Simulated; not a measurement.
input.yaml

```yaml
crystal:
  lattice:
    - [-1.3422517466, 1.6334717582, 1.1972256427]
    - [1.6334717582, -1.3422517466, 1.1972256427]
    - [2.7290093194, 2.7290093194, -0.6638556582]
  atoms:
    - { symbol: Co, position: [0.0416570183, 0.9583429817, 0.0], spin: 1.557, spin_axis: [0, 0, 1] }
    - { symbol: Co, position: [0.7083429817, 0.2916570183, 0.5], spin: 1.557, spin_axis: [0, 0, 1] }
hamiltonian:
  xc: lda
  pseudopotentials:
    kind: paw_fr
    paw:
      Co: "pseudopotentials/Co.paw"
basis:
  ecutwfc: 420
  fft_grid_basis: typed
kpoints:
  mp_grid: { grid: [15, 15, 8], shift: [0, 0, 0] }
magnetization:
  noncollinear: true
  spin_orbit: true
scf:
  occupations: { method: fermi_dirac, width: 0.05 }
output:
  write_density: true
  write_potential: true
  elf: true
  volumetric_format: npy
```

Terminal output

```
Warning: the record states the generating functional pbe (its physics header spells it `PBE`), which answers neither for hamiltonian.xc's functional nor for the lda family's — results may be inconsistent (PPs are generated against a specific XC)
Engine: dft, x86_64-unknown-linux-gnu
Pseudopotentials: kind: paw_fr
Pseudopotential: Co, paw_fr, valence charge 17, recommended cutoff 420 eV (normal) 
Functional definition: SPW92
  exchange = slater_x
  correlation = pw_c
Crystal: 2 atoms, lattice volume = 20.020 Å³
Basis set: ecut = 420 eV, 391 PW (Γ)
Bands: 42, of which v1, the nominal top of the filled ones, is band 34 counted from 1 (33 counted from 0)
Symmetry: 2 space group operations + 2 with time reversal
Magnetic group: BNS 15.89 (UNI 96), of the structure as read, at distance tolerance 2.7e-5 Å
k-points: 488 of 1800 (time reversal used)
Projection manifold: j_resolved (fully-relativistic pseudo-atomic orbitals)
Non-local potential: Co, projectors of the file, l = 0: 3, l = 1: 4, l = 2: 6, l = 3: 2
PAW form: soft (Blöchl's): semilocal exchange-correlation on the pseudo side does not see the compensation charge
PAW frozen core: Co, regenerated for the run's functional, and the local potential with it (the file was generated under x = pbe(κ = 0.804, μ = 0.2195149727645171), c = pbe(β = 0.06672455060314922))
PAW one-centre angular grid: Co, 590 points (default); XC on 64 Gauss nodes
Initial density: superposition of atomic densities (chi_scale 0.1, normalization cell)
Starting moments: Σ|m| = 3.114 μB on 2 of 2 sites
Initial wavefunctions: pseudopotential atomic-orbital guess
Functional: x = slater, c = lda
iter 1 solved again at ethr=1.99e-3 eV; its pass at ethr=3.10e-3 eV (dr2=6.76e-1 eV) is discarded
SCF iter   1: F=—  HF=-10126.070010 eV  |F-HF|=—  |Δ(HF+E_count)|=         —  Δρ=8.28e-2  dr2=7.00e-1  dr2_m=1.48e-1  ethr=1.99e-3  |M|=2.83e0 ∫|m|=2.89e0 μB  |m|>n=0.0e0 m-floor=0.0e0 τ_xc=1.0e-32  β_m=1.00  ⟨swp⟩=1.1  Hψ=126286  notcnv=0
SCF iter   2: F=—  HF=-10125.960174 eV  |F-HF|=—  |Δ(HF+E_count)|=   1.10e-1  Δρ=2.62e-2  dr2=8.01e-2  dr2_m=2.17e-2  ethr=1.99e-3  |M|=2.87e0 ∫|m|=3.01e0 μB  |m|>n=0.0e0 m-floor=0.0e0 τ_xc=2.9e-21  β_m=1.00  ⟨swp⟩=2.1  Hψ=33444  notcnv=0  defer=18
SCF iter   3: F=—  HF=-10125.944427 eV  |F-HF|=—  |Δ(HF+E_count)|=   1.57e-2  Δρ=1.06e-2  dr2=5.52e-3  dr2_m=5.11e-3  ethr=2.36e-4  |M|=2.91e0 ∫|m|=3.07e0 μB  |m|>n=0.0e0 m-floor=0.0e0 τ_xc=5.0e-21  β_m=1.00  ⟨swp⟩=2.7  Hψ=40391  notcnv=0  defer=381
SCF iter   4: F=—  HF=-10125.966911 eV  |F-HF|=—  |Δ(HF+E_count)|=   2.25e-2  Δρ=5.44e-3  dr2=1.82e-3  dr2_m=1.36e-3  ethr=1.62e-5  |M|=2.94e0 ∫|m|=3.10e0 μB  |m|>n=0.0e0 m-floor=0.0e0 τ_xc=6.5e-21  β_m=1.00  ⟨swp⟩=2.3  Hψ=40343  notcnv=0  defer=389
SCF iter   5: F=—  HF=-10125.987756 eV  |F-HF|=—  |Δ(HF+E_count)|=   2.08e-2  Δρ=4.35e-3  dr2=1.26e-3  dr2_m=8.66e-4  ethr=5.36e-6  |M|=2.96e0 ∫|m|=3.13e0 μB  |m|>n=0.0e0 m-floor=0.0e0 τ_xc=7.8e-21  β_m=1.00  ⟨swp⟩=2.0  Hψ=24570  notcnv=0  defer=389
SCF iter   6: F=—  HF=-10126.000150 eV  |F-HF|=—  |Δ(HF+E_count)|=   1.24e-2  Δρ=3.32e-3  dr2=4.07e-4  dr2_m=5.05e-4  ethr=3.72e-6  |M|=2.98e0 ∫|m|=3.15e0 μB  |m|>n=0.0e0 m-floor=0.0e0 τ_xc=8.5e-21  β_m=0.30  ⟨swp⟩=2.1  Hψ=35701  notcnv=0  defer=389
Mixer restart at iter 6: flushing history
spin-set hold released at iteration 6 (site moments contracting): the magnetisation degrees of freedom join the quasi-Newton model from the next iteration; the mixer history was flushed
SCF iter   7: F=—  HF=-10126.008668 eV  |F-HF|=—  |Δ(HF+E_count)|=   8.52e-3  Δρ=4.54e-3  dr2=8.08e-5  dr2_m=9.44e-4  ethr=1.20e-6  |M|=2.99e0 ∫|m|=3.16e0 μB  |m|>n=0.0e0 m-floor=0.0e0 τ_xc=9.0e-21  β_m=0.64  ⟨swp⟩=2.0  Hψ=36119  notcnv=0  defer=389
SCF iter   8: F=—  HF=-10126.018412 eV  |F-HF|=—  |Δ(HF+E_count)|=   9.74e-3  Δρ=4.33e-3  dr2=1.56e-3  dr2_m=8.60e-4  ethr=2.38e-7  |M|=3.03e0 ∫|m|=3.21e0 μB  |m|>n=0.0e0 m-floor=0.0e0 τ_xc=9.9e-21  β_m=0.71  ⟨swp⟩=3.0  Hψ=52289  notcnv=0  defer=389
SCF iter   9: F=—  HF=-10126.018918 eV  |F-HF|=—  |Δ(HF+E_count)|=   5.06e-4  Δρ=5.89e-3  dr2=3.61e-3  dr2_m=1.45e-4  ethr=2.38e-7  |M|=3.03e0 ∫|m|=3.22e0 μB  |m|>n=0.0e0 m-floor=0.0e0 τ_xc=1.0e-20  β_m=0.58  ⟨swp⟩=3.0  Hψ=48853  notcnv=0  defer=397
SCF iter  10: F=—  HF=-10126.018172 eV  |F-HF|=—  |Δ(HF+E_count)|=   7.45e-4  Δρ=2.61e-4  dr2=2.09e-7  dr2_m=3.13e-6  ethr=2.38e-7  |M|=3.03e0 ∫|m|=3.22e0 μB  |m|>n=0.0e0 m-floor=0.0e0 τ_xc=1.0e-20  β_m=0.79  ⟨swp⟩=2.7  Hψ=45260  notcnv=0  defer=399
SCF iter  11: F=—  HF=-10126.018173 eV  |F-HF|=—  |Δ(HF+E_count)|=   6.44e-7  Δρ=4.77e-5  dr2=2.29e-7  dr2_m=6.76e-8  ethr=2.94e-10  |M|=3.03e0 ∫|m|=3.22e0 μB  |m|>n=0.0e0 m-floor=0.0e0 τ_xc=9.9e-21  β_m=0.89  ⟨swp⟩=6.2  Hψ=70801  notcnv=0
SCF iter  12: F=-10126.018173 eV  HF=-10126.018173 eV  |F-HF|=1.13e-9  |Δ(HF+E_count)|=   6.60e-9  Δρ=4.95e-6  dr2=1.46e-9  dr2_m=2.08e-9  ethr=2.94e-10  |M|=3.03e0 ∫|m|=3.22e0 μB  |m|>n=0.0e0 m-floor=0.0e0 τ_xc=9.8e-21  ⟨swp⟩=1.3  Hψ=59508  notcnv=0
SCF 1 converged in 12 iterations: F = -10126.018173 eV  dr2 = 1.46e-9
SCF converged after 12 iterations
Magnetization: |M| = 3.0340 μB,  M = (+0.0002, +0.0002, +3.0340) μB
Absolute magnetization: 3.2224 μB (∫|m|, with the PAW one-centre terms)
  site 0: m = (+0.0001, +0.0001, +1.5606) μB, |m| = 1.5606 μB  (R = 0.99 Å)
  site 1: m = (+0.0001, +0.0001, +1.5606) μB, |m| = 1.5606 μB  (R = 0.99 Å)
Free energy (F): -10126.018173 eV
Harris-Foulkes:  -10126.018173 eV  (|F-HF|=1.13e-9)
Internal energy: -10126.004186 eV  (E = F + TS)
E sigma→0 (E₀):  -10126.011180 eV
Entropy (-TS):   -0.013987 eV (-6.993 meV/atom)
Fermi energy:    20.100221 eV
--- Per-component energies (eV) ---
  E_band       = -434.412981
  E_kinetic    = 912.821604
  E_local      = -5442.251123  (includes V_loc(G=0)·N_el)
  E_nonlocal   = 918.314291
  E_hartree    = 2283.571662
  E_xc         = -317.058987
  E_vxc        = -411.636259  (∫ρ·V_xc dr)
  E_paw        = -2905.500940  (= ΣΔE_a)
  E_vpaw       = -978.806848  (= ΣTr[D̂ρ^β])
  E_aug_tail   = 0.000066  (compensation charges beyond the density's cutoff)
  E_ewald      = -5576.741322
  E_core_change = 0.840561  (= ΣΔE_core)
  E_smearing   = -0.013987  (= −TS)
  E_closure    = 0.000000  (closes the sum)
  Σ components = -10126.018173   (vs F -10126.018173, Δ=0.00e0)
--- Band table (eV; the first three rows and the last of 488) ---
  k-point 0: bands = ["-75.0892", "-75.0036", "-73.2452", "-73.1551", "-39.6786", "-39.4284", "-39.1038", "-38.9864", "-38.1300", "-37.8851", "-37.1299", "-36.8618", "-36.5319", "-36.4291", "-36.3224", "-36.0892", "10.5900", "10.7681", "14.5614", "15.4669", "17.4626", "17.4635", "17.4885", "17.8308", "17.8568", "18.2393", "18.2581", "18.9186", "18.9345", "18.9438", "19.3416", "19.3657", "19.5358", "19.5520", "19.8067", "19.8198", "19.9257", "20.0977", "21.2039", "21.2188", "27.2473", "28.2571"]
  k-point 1: bands = ["-75.0859", "-75.0068", "-73.2418", "-73.1585", "-39.6683", "-39.4371", "-39.0991", "-38.9907", "-38.1215", "-37.8953", "-37.1185", "-36.8706", "-36.5280", "-36.4330", "-36.3155", "-36.1002", "10.7590", "10.9381", "14.5308", "15.3786", "17.4015", "17.4231", "17.4438", "17.7815", "17.8065", "18.3518", "18.3690", "18.8633", "18.8791", "18.8975", "19.2835", "19.3040", "19.3251", "19.5263", "19.5444", "19.6538", "19.9310", "19.9416", "21.1975", "21.2111", "28.1659", "29.0813"]
  k-point 2: bands = ["-75.0766", "-75.0161", "-73.2321", "-73.1683", "-39.6394", "-39.4624", "-39.0859", "-39.0030", "-38.0972", "-37.9240", "-37.0864", "-36.8964", "-36.5169", "-36.4442", "-36.2950", "-36.1306", "11.2531", "11.4368", "14.3612", "15.0168", "17.2803", "17.3482", "17.3682", "17.6558", "17.6785", "18.1835", "18.5802", "18.6176", "18.7431", "18.8015", "18.8209", "18.8414", "19.1444", "19.1641", "19.4909", "19.5026", "20.2132", "20.2210", "21.1549", "21.1661", "30.3202", "31.0930"]
  k-point 487: bands = ["-74.9961", "-74.9961", "-73.1472", "-73.1472", "-39.6809", "-39.6809", "-39.1307", "-39.1307", "-38.1491", "-38.1491", "-37.1340", "-37.1340", "-36.5653", "-36.5653", "-36.3538", "-36.3538", "14.7339", "14.7339", "15.6705", "15.6705", "16.1431", "16.1431", "17.3886", "17.3886", "18.4010", "18.4010", "19.1403", "19.1403", "19.7689", "19.7689", "19.9413", "19.9413", "20.3135", "20.3135", "21.4490", "21.4490", "21.6757", "21.6757", "22.4692", "22.4692", "28.3216", "28.3216"]
```

The run behind this (2 atoms in its input) took 46 s (wall time) on 2 threads (processor not recorded). The program was a development build.
